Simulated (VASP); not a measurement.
## InSb (wurtzite): one PBE single-point calculation in two programs

```
In Sb
1.0
     4.62472    0.00000    0.00000
    -2.31236    4.00512    0.00000
     0.00000    0.00000    7.61007
In Sb
2 2
Direct
  0.33333 0.66667 0.00049
  0.66667 0.33333 0.50049
  0.33333 0.66667 0.37451
  0.66667 0.33333 0.87451
```

Datasets and cutoffs are each program's own. VASP's cell holds 36 valence electrons and the unnamed code's 56. The unnamed code's stress includes a Pulay correction; VASP's doesn't.

Cutoffs: 520 eV in VASP, 420 eV in the unnamed code. k meshes: 6×6×4 and 6×6×4.

```tsv
	VASP	unnamed code
gap between bands v and c	0.00 eV	0.00 eV
least direct gap	0.00 eV	0.00 eV
pressure	1.4 GPa	1.5 GPa
```

Band v is the last that the valence electrons fill when counted band by band, and c is the next. Levels in eV from the top of v, the unnamed code:

```json
{"point": "Γ", "v−1": "-0.12", "v": "0.00", "c": "0.00", "c+1": "0.27"}
{"point": "M", "v−1": "-1.86", "v": "-1.01", "c": "1.13", "c+1": "1.58"}
{"point": "K", "v−1": "-2.39", "v": "-2.19", "c": "2.10", "c+1": "3.45"}
{"point": "A", "v−1": "-0.59", "v": "-0.59", "c": "0.81", "c+1": "0.81"}
{"point": "L", "v−1": "-1.69", "v": "-1.69", "c": "0.95", "c+1": "0.95"}
{"point": "H", "v−1": "-1.43", "v": "-1.43", "c": "1.53", "c+1": "1.53"}
```

VASP:

| point | v−1 | v | c | c+1 |
| --- | --- | --- | --- | --- |
| Γ | -0.12 | 0.00 | 0.00 | 0.26 |
| M | -1.87 | -1.01 | 1.12 | 1.58 |
| K | -2.40 | -2.19 | 2.09 | 3.45 |
| A | -0.59 | -0.59 | 0.81 | 0.81 |
| L | -1.69 | -1.69 | 0.95 | 0.95 |
| H | -1.44 | -1.44 | 1.52 | 1.52 |

Timing: the PBE single point behind this (4 atoms in its input) took 90 s of wall time on one MPI rank of Intel Xeon Platinum 8488C. The command was `mpirun -np 1 vasp_std`. The host was shared with other jobs.
